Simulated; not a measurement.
# Structure search for Mg2Cd3O5

Theory: DFT PBE, scalar-relativistic, plane waves, PAW. All cells share a 420 eV cutoff and Γ-centred k meshes spaced at most about 0.3 Å⁻¹ (2π included). No spin polarisation.

The zero of energy is the elements' standard structures at the same level (O₂ as a molecule); no fitted shifts are applied.

These are static total energies at zero pressure. The comparison covers the computed candidates alone. Kohn–Sham gaps at this level usually fall short of measured ones.

Invented guesses were relaxed alike, and ends that match in structure were merged. ΔE counts from the first row. Coordination counts O atoms around Cd and Mg (those within 1.25 times the shortest such distance or 1.15 times the sum of covalent radii, 1.27 where that leaves under three; a plus sign parts nearer from farther groups; a slash parts the counts of unlike sites). The ends were matched against large subsets of the Crystallography Open Database and the Materials Project, so a missing match doesn't prove that a structure is unreported.

```json
{"#": "1", "reached from": "Mg and Cd ordered on rock salt sites", "type and space group": "R-3m (No. 166)", "atoms": "10", "Å³/atom": "12.0", "coordination": "Mg 6, Cd 6", "ΔE (meV/atom)": "0", "gap on mesh (eV)": "0.83", "in databases": "no match"}
{"#": "2", "reached from": "Mg and Cd ordered on rock salt sites", "type and space group": "I4/mmm (No. 139)", "atoms": "10", "Å³/atom": "12.2", "coordination": "Mg 6, Cd 4+2/6", "ΔE (meV/atom)": "25", "gap on mesh (eV)": "0.25", "in databases": "no match"}
{"#": "3", "reached from": "Mg and Cd ordered on rock salt sites", "type and space group": "I4/mmm (No. 139)", "atoms": "10", "Å³/atom": "12.3", "coordination": "Mg 6, Cd 6", "ΔE (meV/atom)": "55", "gap on mesh (eV)": "0.14", "in databases": "no match"}
```

The lowest: Space group R-3m (No. 166), trigonal, a = 3.214 Å, c = 40.182 Å. Around Mg lie 6 O at 2.18 Å; Cd on a site of symmetry -3m has 6 O at 2.37 Å; Cd on a site of symmetry 3m has 6 O at 2.35–2.37 Å; O on a site of symmetry 3m is surrounded by 3 Mg at 2.18 Å and 3 Cd at 2.37 Å; around O on a second site of symmetry 3m lie 3 Mg at 2.18 Å and 3 Cd at 2.37 Å; 1 more site not described. Its energy over the elements is −1.630 eV/atom. It lies below the elements, which doesn't yet make it stable against other compounds or structures. An observed structure of this formula, if there is one, may be missing.

```yaml
crystal:
  lattice:
    - [1.60699, 0.92779, 13.39387]
    - [-1.60699, 0.92779, 13.39387]
    - [0.00000, -1.85559, 13.39387]
  atoms:
    - { symbol: Mg, position: [0.39875, 0.39875, 0.39875] }
    - { symbol: Mg, position: [0.60125, 0.60125, 0.60125] }
    - { symbol: Cd, position: [0.00000, 0.00000, 0.00000] }
    - { symbol: Cd, position: [0.20251, 0.20251, 0.20251] }
    - { symbol: Cd, position: [0.79749, 0.79749, 0.79749] }
    - { symbol: O, position: [0.70349, 0.70349, 0.70349] }
    - { symbol: O, position: [0.29651, 0.29651, 0.29651] }
    - { symbol: O, position: [0.90605, 0.90605, 0.90605] }
    - { symbol: O, position: [0.50000, 0.50000, 0.50000] }
    - { symbol: O, position: [0.09395, 0.09395, 0.09395] }
```

The second: Space group I4/mmm (No. 139), tetragonal, a = 3.260 Å, c = 22.987 Å. Mg has 2 O at 2.04–2.16 Å and 4 O at 2.31 Å; around Cd on a site of symmetry 4mm lie 5 O at 2.31 Å and 1 O at 2.45 Å; Cd on a site of symmetry 4/mmm has 4 O at 2.31 Å and 2 O at 2.54 Å; O on a site of symmetry 4mm has 1 Mg at 2.04 Å, 4 Mg at 2.31 Å and 1 Cd at 2.31 Å; 2 more sites not described. Counting O atoms around Cd and Mg, the first has Mg 6, Cd 6 and the second has Mg 6, Cd 4+2/6. Shaken at random and relaxed again, row 1 came back. Shaken at random and relaxed again, row 3 came back. Cells without such a test can be saddle points. Some types were kept out of the candidates beforehand, so the set may lack a known form.
